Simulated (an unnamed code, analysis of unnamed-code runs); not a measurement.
# Migration in Cs2Li3Br5 (C2/m): V_Li hop (4.3 Å), charge −1, part 2 of 4

Wanted: path and barrier of a jump of Li in Cs2Li3Br5 (C2/m) at charge −1. The case: V_Li hop (4.3 Å), in a cell of 60 host atoms with 1 Li taken out.

unnamed code; plane-wave PAW DFT, PBEsol; nudged elastic band between two relaxed defect structures at fixed charge in a uniform background.

So far: The starting structure; Relaxation of the start point, charge −1.

### Step 3. Relaxation of the end point, charge −1

Level of this step: plane-wave PAW DFT, PBEsol; relaxation of all atoms of a defect supercell at fixed charge in a uniform background (unnamed code).

The end point is relaxed in the same cell and settings, so that the two energies compare. Atoms more than 3.2 Å from the middle of the hop start where the first relaxation left them, the nearer ones on or close to their ideal places, with small random displacements.

The input, qm1.end/input.yaml:

```yaml
crystal:
  lattice:
    - [15.49485591, 0.0, -0.00017883]
    - [0.0, 12.96468101, 0.0]
    - [-4.17735126, 0.0, 9.00330237]
  atoms:
    - { symbol: Cs, position: [0.18729171, -0.00026939, 0.72944836] }
    - { symbol: Cs, position: [0.68615793, 0.16609802, 0.7277079] }
[... 16 atom lines left out ...]
    - { symbol: Br, position: [0.36353696, 0.16613325, 0.69846053] }
[... 2 atom lines left out ...]
    - { symbol: Cs, position: [0.67908042, 0.50265026, 0.72290558] }
    - { symbol: Cs, position: [0.31925147, 0.50130238, 0.2844433] }
[... 1 atom line left out ...]
    - { symbol: Li, position: [0.452388, 0.666667, 0.707126] }
[... 4 atom lines left out ...]
    - { symbol: Li, position: [0.5, 0.5, 0.0] }
[... 1 atom line left out ...]
    - { symbol: Br, position: [0.59764212, 0.33069959, 0.93802728] }
    - { symbol: Br, position: [0.3976711, 0.32618334, 0.06306114] }
[... 4 atom lines left out ...]
    - { symbol: Br, position: [0.50138286, 0.32891564, 0.49917296] }
    - { symbol: Br, position: [0.36675795, 0.5, 0.70271603] }
[... 11 atom lines left out ...]
    - { symbol: Br, position: [0.60419031, 0.66714711, 0.94307373] }
    - { symbol: Br, position: [0.40225579, 0.66694416, 0.0567452] }
[... 4 atom lines left out ...]
    - { symbol: Br, position: [0.50233788, 0.66617063, 0.49359892] }
[... 1 atom line left out ...]
    - { symbol: Br, position: [0.86754423, 0.66616941, 0.70586] }
total_charge: -1
basis:
  ecutwfc: 420
  xc_grid: 2
hamiltonian:
  xc: pbesol
kpoints:
  mp_grid: { grid: [1, 1, 1], shift: [0.25, 0.25, 0.25] }
scf:
  occupations: { method: fixed }
  max_iter: 150
output:
  forces: true
relax:
  f_tol: 0.02
  max_steps: 70
  random_displacement: { amplitude: 0.01, seed: 5273 }
```

Started as:

```
$ dft run input.yaml --threads 4 --pin off --max-ram 7536MiB --backend cpu --events-out ev --progress --plain --runs-dir out
```

Numbers of over 12 decimals in the logs are rounded to 6 here.

Log:

```text
[...]
Crystal: 59 atoms, lattice volume = 1808.626 Å³
Basis set: ecut = 420 eV, 35357 PW (Γ), exchange–correlation on 216×180×144 points (8 copies of the dense FFT grid, shifted against one another)
Bands: 244, of which v1, the nominal top of the filled ones, is band 185 counted from 1 (184 counted from 0)
Symmetry: 1 space group operations
k-points: 1
[...]
SCF iter   1: F=—  HF=-152667.078392 eV  |F-HF|=—  |Δ(HF+E_count)|=         —  Δρ=2.42e-3  dr2=1.42e-1  ethr=1.77e-3  ⟨swp⟩=7.0  Hψ=857  notcnv=0  defer=58
[...]
SCF iter   6: F=-152667.043318 eV  HF=-152667.043318 eV  |F-HF|=5.67e-7  |Δ(HF+E_count)|=   1.09e-5  Δρ=3.44e-6  dr2=4.30e-7  ethr=1.16e-9  ⟨swp⟩=2.0  Hψ=752  notcnv=0
SCF 1 converged in 6 iterations: F = -152667.043318 eV  dr2 = 4.30e-7
[...]
--- Relaxed structure (7 steps of the walk, 7 accepted, 0 SCFs on fresh bases) ---
  F+E_penalty+E_count = -152667.52276545 eV   max|allowed force component| = 5.467e-3 eV/Å
  atoms:
    - { symbol: Cs, position: [0.187536, -0.000766, 0.730418] }
    - { symbol: Cs, position: [0.679714, 0.168998, 0.722285] }
    [... 19 atoms left out ...]
    - { symbol: Cs, position: [0.679609, 0.496438, 0.722572] }
    - { symbol: Cs, position: [0.319448, 0.497499, 0.285433] }
    [... 1 atom left out ...]
    - { symbol: Li, position: [0.449566, 0.667269, 0.707266] }
    [... 4 atoms left out ...]
    - { symbol: Li, position: [0.494106, 0.476614, -0.038001] }
    [... 1 atom left out ...]
    - { symbol: Br, position: [0.604945, 0.332382, 0.943408] }
    [... 5 atoms left out ...]
    - { symbol: Br, position: [0.502275, 0.332696, 0.494217] }
    - { symbol: Br, position: [0.362080, 0.508038, 0.694575] }
    [... 11 atoms left out ...]
    - { symbol: Br, position: [0.597461, 0.666484, 0.938766] }
    - { symbol: Br, position: [0.397975, 0.672320, 0.063932] }
    [... 4 atoms left out ...]
    - { symbol: Br, position: [0.501751, 0.670043, 0.499994] }
    [... 2 atoms left out ...]
[key lines of the parts left out:]
SCF converged after 5 iterations
Free energy (F): -152667.522765 eV
Fermi energy:    1.983303 eV
```

The job ended after 1.8 min (4 threads of Arm Neoverse V1, shared host; peak memory 2.3 GiB).

Step by step:

| step | energy less that of the first step (eV) | largest force component (eV/Å) |
| --- | --- | --- |
| 1 | 0.0000 | 0.4689 |
| 2 | -0.3596 | 0.1295 |
| 3 | -0.4308 | 0.0870 |
| 4 | -0.4682 | 0.0467 |
| 5 | -0.4689 | 0.0561 |
| 6 | -0.4779 | 0.0325 |
| 7 | -0.4794 | 0.0055 |

The atoms that moved most (Å, from the sites as typed, ahead of the random displacement):

| atom | dx | dy | dz | length |
| --- | --- | --- | --- | --- |
| Li10 | 0.165 | 0.280 | -0.347 | 0.475 |
| Li49 | -0.180 | 0.258 | 0.341 | 0.464 |
| Li30 | 0.067 | -0.303 | -0.342 | 0.462 |
| Cs41 | -0.161 | -0.003 | 0.099 | 0.189 |
| Cs21 | 0.157 | 0.000 | -0.082 | 0.177 |
| Br33 | 0.109 | 0.080 | -0.054 | 0.145 |
| Br13 | -0.007 | -0.144 | 0.007 | 0.144 |
| Br52 | -0.097 | 0.070 | 0.065 | 0.136 |

Neighbours of Li25 at the end:

| atom | distance (Å) |
| --- | --- |
| Br39 | 2.444 |
| Br51 | 2.470 |
| Br58 | 2.505 |
| Br57 | 2.507 |
| Li30 | 3.393 |
| Li49 | 3.453 |
| Br52 | 3.944 |
| Cs22 | 4.145 |
| Cs41 | 4.161 |
| Cs42 | 4.175 |

Numbers from this step:

- free energy: -152667.5228 eV
- r.m.s. move of the farther half of the atoms: 0.03884 Å
- largest move from the ideal geometry of this structure, a common shift of the far atoms taken out: 0.4572 Å

The relaxation gained 0.479 eV and ended with a largest force component of 0.0055 eV/Å. The end lies within 1 meV of the start.

(Part 2 of 4 ends here.)

[Logs are printed without paths, hosts, clocks, repeated set-up lines and the standing remarks that a program may print on its own settings, such as how far it seeks lower states.]

[Hosts, paths, dates, database ids (printed as entryN), source tags and the programs' standing remarks are cut or masked in the printed files.]
